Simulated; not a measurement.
# Structures of Mg2Cu: which is lowest?

Plane-wave DFT with scalar-relativistic PAW potentials, cutoff 420 eV, Γ-centred meshes chosen by cell and gap, Gaussian smearing with energies taken to zero width. Every cell was relaxed (cell and atoms) in a run of its own, within the symmetry of its start. Functional: PBE.

Relaxed structures (starts from databases or built by putting these elements on another compound's sites):
A. P6/mmm, 3 atoms in the computed cell, a = 4.669 Å, c = 2.800 Å; sites (symmetry × multiplicity) Mg -6m2 × 2, Cu 6/mmm × 1; start: built
B. Fd-3m, 6 atoms in the computed cell, a = 7.788 Å; sites (symmetry × multiplicity) Mg .-3m × 16, Cu -43m × 8; start: built

Question: Rank them by energy. Could pressure change the order?

Answer:
| structure | group | E − E(lowest) (meV/atom) | V (Å³/atom) | gap on mesh (eV) |
| --- | --- | --- | --- | --- |
| A | P6/mmm | 0.0 | 17.62 | 0.00 |
| B | Fd-3m | 240 | 19.68 | 0.00 |

A is lowest, 240 meV/atom under B. The lowest is also the densest of these, so pressure wouldn't bring one of the others in at first order. Other structures may lie lower than all of these, and vibrations aren't counted.

Of two timed runs behind this (PBE cell relaxation; inputs of 3 to 6 atoms), the shorter needed 16 s of wall time and the longer 35 s, on one thread of Intel Xeon 6975P-C (Granite Rapids) or Intel Xeon Platinum 8375C (Ice Lake). The hosts were shared, so the times are rough. The program was a development build.
